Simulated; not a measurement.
input.yaml

```yaml
crystal:
  lattice:
    - [0.0, 2.4534603088, 2.4534603088]
    - [2.4534603088, 0.0, 2.4534603088]
    - [2.4534603088, 2.4534603088, 0.0]
  atoms:
    - { symbol: Ni, position: [0.125, 0.125, 0.125], spin: 0.8 }
    - { symbol: Ni, position: [0.875, 0.875, 0.875], spin: 0.8 }
hamiltonian:
  xc: r2scan
  pseudopotentials:
    kind: paw
    paw:
      Ni: "pseudopotentials/Ni.paw"
basis:
  ecutwfc: 500
  fft_grid_basis: typed
kpoints:
  mp_grid: { grid: [11, 11, 11], shift: [0, 0, 0] }
magnetization:
  spin_polarized: true
scf:
  occupations: { method: fermi_dirac, width: 0.05 }
relax:
  max_steps: 60
  f_tol: 0.01
  cell: {}
```

Terminal output

```
Engine: dft, x86_64-unknown-linux-gnu
Pseudopotentials: kind: paw
Pseudopotential: Ni, paw, valence charge 18, recommended cutoff 500 eV (meta_gga) 
Functional definition: r2SCAN
  parameter k0 = 0.174
  parameter k1 = 0.065
  parameter a1 = 4.9479
  exchange = r2scan_x(k0 = k0, k1 = k1, a1 = a1)
  correlation = r2scan_c
Crystal: 2 atoms, lattice volume = 29.537 Å³
Basis set: ecut = 500 eV, 749 PW (Γ), exchange–correlation on 108×108×108 points (64 copies of the dense FFT grid, shifted against one another)
Bands: 23, of which v1, the nominal top of the filled ones, is band 18 counted from 1 (17 counted from 0)
Symmetry: 48 space group operations
Space group: Fd-3m (ITA 227), of the structure as read, at distance tolerance 3.1e-5 Å
Magnetic group: BNS 227.128 (UNI 1630), of the structure as read, at distance tolerance 3.1e-5 Å
k-points: 56 of 1331
Non-local potential: Ni, projectors of the file, l = 0: 3, l = 1: 2, l = 2: 3, l = 3: 1
PAW form: soft (Blöchl's): semilocal exchange-correlation on the pseudo side does not see the compensation charge
PAW frozen core: Ni, regenerated for the run's functional (the file was generated under x = pbe(κ = 0.804, μ = 0.2195149727645171), c = pbe(β = 0.06672455060314922))
PAW one-centre angular grid: Ni, 590 points (default); XC on 160 Gauss nodes
Initial density: superposition of atomic densities (chi_scale 0.1, normalization cell)
Starting moments: Σ|m| = 1.6 μB on 2 of 2 sites
Initial wavefunctions: pseudopotential atomic-orbital guess
Functional: x = r2scan, c = r2scan; τ floored in thin density (d = 2e-4 eV/Å³)
iter 1 solved again at ethr=4.88e-4 eV; its pass at ethr=3.10e-3 eV (dr2=1.76e-1 eV) is discarded
SCF iter   1: F=—  HF=-11685.437177 eV  |F-HF|=—  |Δ(HF+E_count)|=         —  Δρ=4.62e-2 (↑4.62e-2 ↓2.94e-2)  dr2=2.32e-1  dr2_τ=9.17e-3  dr2_m=3.27e-1  M=1.742 μB ∫|m|=1.891 μB  β_m=1.00  ethr=4.88e-4  ⟨swp⟩=4.8  Hψ=16087  notcnv=0
Mixer restart at iter 1: flushing history
eigensolver tolerance schedule calibrated: the retry pair's looser diagonalisation under-reported the residual by θ = 0.24 (0.30/decade); ethr = c·dr2/N_el runs at the constant in force after the calibration composes with the one it found (an armed cap, an earlier calibration), c = 1.1e-2
spin=Collinear: Kerker preconditioning applied to the charge; magnetization (m = ρ↑ − ρ↓) channel mixes plain (no charge-response kernel on spin).
...
SCF iter  12: F=—  HF=-11688.051815 eV  |F-HF|=—  |Δ(HF+E_count)|=  5.82e-11  Δρ=1.87e-7 (↑1.61e-8 ↓1.87e-7)  dr2=6.44e-12  dr2_τ=2.78e-14  dr2_m=2.48e-12  M=1.725 μB ∫|m|=2.056 μB  β_m=1.00  ethr=1.00e-12  ⟨swp⟩=1.2  Hψ=2637  notcnv=0  κ⁻¹=7.2e-8(r=8)
SCF iter  13: F=-11688.051815 eV  HF=-11688.051815 eV  |F-HF|=3.64e-12  |Δ(HF+E_count)|=  1.46e-11  Δρ=1.20e-7 (↑2.87e-8 ↓1.20e-7)  dr2=4.15e-12  dr2_τ=1.07e-14  dr2_m=6.60e-13  M=1.725 μB ∫|m|=2.056 μB  ethr=1.00e-12  ⟨swp⟩=4.6  Hψ=12204  notcnv=0
SCF 7 converged in 13 iterations: F = -11688.051815 eV  dr2 = 4.15e-12
relax step   7: F+E_penalty+E_count = -11688.05181544 eV  Δ(F+E_penalty+E_count) = -8.311e-6 eV  max|allowed force component| = 8.789e-17 eV/Å  Δτ_max = 0.0000 Å  P = +0.002 GPa  Ω = 31.744 Å³  stress off target by 1.65e-3 GPa  SCF on the basis re-selected at this cell (its energy is not comparable with the rows above)  (13 SCF iters)
basis re-selected at this cell: Δ(F+E_penalty+E_count) = -8.311e-6 eV, ΔP = +0.001 GPa vs the last step (what re-selecting the basis moved, of the pressure what is left beyond the Pulay correction that the steps carried, after the strain that the cell walked since its last selection, with what the two solves' SCF thresholds leave and, on support functions, any second-order correction that the steps lacked; it is no measure of the basis error at this ecutwfc). This SCF's stress stands 1.65e-3 GPa from its target on what of the cell is left free (relax.cell.stress_tol is 5.00e-2 GPa) and its largest allowed force component is 8.79e-17 eV/Å (relax.f_tol is 1.00e-2 eV/Å): within both
SCF converged after 13 iterations
Stability not checked: this state was not tested for a lower state beside it, because the mixer in use, unlike msr1, does not test its closes by its own steps (another_mixer; see scf.mixing.algorithm and scf.lower_state_search)
Magnetization: 1.7251 μB (18.8626 up, 17.1374 down)
Absolute magnetization: 2.0580 μB (∫|ρ↑−ρ↓|, with the PAW one-centre terms)
Spin contamination: 0.0476 ħ² per cell (⟨S²⟩ above its minimum at these occupations)
Per-site moments (μB) at R_I (Å): [(0.9311093728600411, 0.8977693074277057), (0.9311093728600409, 0.8977693074277057)]
Free energy (F): -11688.051815 eV
Harris-Foulkes:  -11688.051815 eV  (|F-HF|=3.64e-12)
Internal energy: -11688.027581 eV  (E = F + TS)
E sigma→0 (E₀):  -11688.039698 eV
Entropy (-TS):   -0.024234 eV (-12.117 meV/atom)
Fermi energy:    11.129254 eV
--- Per-component energies (eV) ---
  E_band       = -873.621585
  E_kinetic    = 563.213554
  E_local      = -8797.887469  (includes V_loc(G=0)·N_el)
  E_nonlocal   = 1286.786907
  E_hartree    = 3708.290997
  E_xc         = -154.114465
  E_vxc        = -229.020760  (∫ρ·V_xc dr)
  E_paw        = -3293.517861  (= ΣΔE_a)
  E_vpaw       = -1130.523594  (= ΣTr[D̂ρ^β])
  E_aug_tail   = 0.000469  (compensation charges beyond the density's cutoff)
  E_vtau       = 17.227561  (kinetic-family band-sum trace: ∫τ·v_τ [+ j·A + Jᵃ·Aᵃ] dr)
  E_ewald      = -5000.199575
  E_core_change = -0.600137  (= ΣΔE_core)
  E_smearing   = -0.024234  (= −TS)
  E_closure    = 0.000000  (closes the sum)
  Σ components = -11688.051815   (vs F -11688.051815, Δ=0.00e0)
--- Forces (eV/Å), atoms counted from 1 ---
  atom   1  Ni     0.00000000     0.00000000     0.00000000
  atom   2  Ni    -0.00000000    -0.00000000    -0.00000000
  max |Σ_I F_I| component: 1.85e-17 eV/Å
--- Stress (GPa, compression-positive) ---
        0.001651       0.000000       0.000000
        0.000000       0.001651       0.000000
        0.000000       0.000000       0.001651
  P = ⅓ Tr σ = 0.0017 GPa (0.017 kbar)
--- Relaxed structure (5 steps of the walk, 5 accepted, 2 SCFs on fresh bases) ---
  F+E_penalty+E_count = -11688.05181544 eV   max|allowed force component| = 8.789e-17 eV/Å   (the final SCF, on the basis selected at the relaxed cell)
  cell:  # Å, volume = 31.7439 Å³
    - [6.042792741799919e-34, 2.5131023093991267, 2.5131023093991267]
    - [2.5131023093991267, 8.080941611882543e-34, 2.5131023093991267]
    - [2.5131023093991267, 2.5131023093991267, 5.095372032895591e-34]
  atoms:
    - { symbol: Ni, position: [0.125, 0.125, 0.125] }
    - { symbol: Ni, position: [0.8749999999999998, 0.8749999999999998, 0.8749999999999998] }
```

Launched by

```sh
dft run input.yaml --threads 1 --pin off --max-ram 3584MiB --backend cpu --events-out ev --progress --plain --runs-dir out
```

On 1 thread of Intel(R) Xeon(R) Platinum 8259CL CPU @ 2.50GHz (Skylake/Cascade Lake) (shared host) this took about 140 s of wall time and 140 s of CPU time.
